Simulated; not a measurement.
The calculation used DFT PBE, scalar-relativistic, plane waves, PAW. All cells share a 420 eV cutoff and Γ-centred k meshes spaced at most about 0.3 Å⁻¹ (about 0.25 or finer for metals, 2π included). No spin polarisation.

Temperature and zero-point effects are left out.

Two forms of ZrPdSe4 were relaxed alike.

A.

```yaml
crystal:
  lattice:
    - [0.00000, 3.93452, 3.93452]
    - [3.93452, 0.00000, 3.93452]
    - [3.93452, 3.93452, 0.00000]
  atoms:
    - { symbol: Zr, position: [0.25000, 0.25000, 0.25000] }
    - { symbol: Pd, position: [0.00000, 0.00000, 0.00000] }
    - { symbol: Se, position: [0.62509, 0.62509, 0.62509] }
    - { symbol: Se, position: [0.12473, 0.62509, 0.62509] }
    - { symbol: Se, position: [0.62509, 0.62509, 0.12473] }
    - { symbol: Se, position: [0.62509, 0.12473, 0.62509] }
```

B.

```yaml
crystal:
  lattice:
    - [5.26746, 0.00000, 0.00000]
    - [-2.63373, 4.56176, 0.00000]
    - [0.00000, 0.00000, 5.35053]
  atoms:
    - { symbol: Zr, position: [0.00000, 0.00000, 0.00000] }
    - { symbol: Pd, position: [0.66667, 0.33333, 0.00000] }
    - { symbol: Se, position: [0.33333, 0.66667, 0.00000] }
    - { symbol: Se, position: [0.16428, 0.32856, 0.50000] }
    - { symbol: Se, position: [0.67144, 0.83572, 0.50000] }
    - { symbol: Se, position: [0.16428, 0.83572, 0.50000] }
```

Task: Which is lower in energy, and by how much?

Result: B is lower, by 0.38 eV/atom. A has space group F-43m (No. 216), 20.3 Å³/atom and no gap on its mesh; B has space group P-6m2 (No. 187), 21.4 Å³/atom and no gap. Counting Se atoms around Pd and Zr (those within 1.25 times the shortest such distance or 1.15 times the sum of covalent radii; a plus sign parts nearer from farther groups; the shortest distance is added where it is long for a bond), A has Zr 12, Pd 12 from 3.3 Å and B has Zr 9, Pd 3+12. B holds Se–Se nets (shortest 2.60 Å); in A the shortest Se–Se distance is 2.78 Å, near bonding range too. The lower one is the more open, so pressure narrows the difference. Even the lower one lies +0.04 eV/atom against the reference forms of the elements (uncorrected), so neither is stable at this level. In A, Zr has 12 Se at 3.26 Å and 4 Pd at 3.41 Å; Pd is surrounded by 12 Se at 3.26 Å and 4 Zr at 3.41 Å; Se has 6 Se at 2.78 Å, 3 Pd at 3.26 Å and 3 Zr at 3.26 Å. In B, Zr has 3 Pd at 3.04 Å and 9 Se at 3.04–3.07 Å; Pd is surrounded by 3 Zr at 3.04 Å, 3 Se at 3.04 Å and 12 Se at 3.75 Å; Se on a site of symmetry -6m2 is surrounded by 3 Zr at 3.04 Å, 3 Pd at 3.04 Å and 6 Se at 3.09 Å; 1 more site not described. Both come from invented guesses. The lowest form computed isn't among them: it has space group I422 (No. 97), 20.2 Å³/atom and lies 0.52 eV/atom below the best shown.

Cells relaxed within their symmetry can be saddle points. Some structure types and database cells were kept out of the candidates from the start, so a known form may be missing.
